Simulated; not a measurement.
Cs2SnAu2S4 — field gradients at the nuclei

The cell is a COD entry, ions relaxed with PBE at fixed cell.

```
Cs Sn S Au
1.0
     0.00000    7.14800   12.28900
     3.07150    0.00000   12.28900
     3.07150    7.14800    0.00000
Cs Sn S Au
4 2 8 4
Direct
  0.43225 0.43225 0.06775
  0.06775 0.06775 0.43225
  0.81775 0.81775 0.18225
  0.18225 0.18225 0.81775
  0.00000 0.00000 0.00000
  0.25000 0.25000 0.25000
  0.83350 0.04684 0.37301
  0.04684 0.83350 0.74665
  0.74665 0.37301 0.04684
  0.37301 0.74665 0.83350
  0.41650 0.20316 0.87699
  0.20316 0.41650 0.50335
  0.50335 0.87699 0.20316
  0.87699 0.50335 0.41650
  0.81463 0.81463 0.68537
  0.68537 0.68537 0.81463
  0.43537 0.43537 0.56463
  0.56463 0.56463 0.43537
```

Atom numbers follow the list; atoms alike are taken as one site, whose name carries the number of the first.

Level of theory: DFT, r2SCAN, plane waves and PAW, scalar-relativistic, 500 eV cutoff, Γ-centred 5×5×5 k-points, Fermi–Dirac smearing 0.02 eV.

C_Q = eQV_zz/h, which is 24.18 MHz for Q = 1 b and V_zz = 10²¹ V/m²; η = (V_xx − V_yy)/V_zz. ν_Q = 3|C_Q|/[2I(2I − 1)].

133Cs: I = 7/2, Q = -3.430 mb; ³³S: I = 3/2, Q = -69.40 mb; ¹⁹⁷Au: I = 3/2, Q = 547.0 mb. Quadrupole moments are those of Pyykkö's year-2017 table.

```tsv
site	atoms (order as listed)	first shell	C_Q (MHz)	η	ν_Q (MHz)
Cs	1, 2, 3, 4	8 S at 3.52–3.93 Å; also 2 Au at 3.89 Å	0.231	0.48	0.016
S	7, 8, 9, 10, 11, 12, …	1 Au at 2.32 Å, 1 Sn at 2.45 Å, angle 93°	23.3	0.59	11.7
Au	15, 16, 17, 18	2 S at 2.32 Å, angle 174°	-677	0.35	338
```

At S V_zz stands upright on the plane of its two bonds (within 3°). At Au V_zz points along the line of its two bonds (within 2°).

Sn has no stable isotope with a ground-state quadrupole moment in the table, so these sites are left out.

Spin–orbit coupling is left out, which by the program's warning shifts gradients at and beside heavy atoms such as Au by some per cent, and by up to a factor of two. With these PAW files V_zz is typically within 2 to 3 % of all-electron values, but misses above 10 % occur on Au.

Timing: the run behind this (18 atoms in its input) took 3.6 min on one thread of Intel Xeon Platinum 8488C (Sapphire Rapids). Command: `dft run input.yaml --threads 1 --pin off --max-ram 3072MiB --backend cpu --events-out ev --progress --plain --runs-dir out`. The host was shared, so the time is rough. The program was a development build.
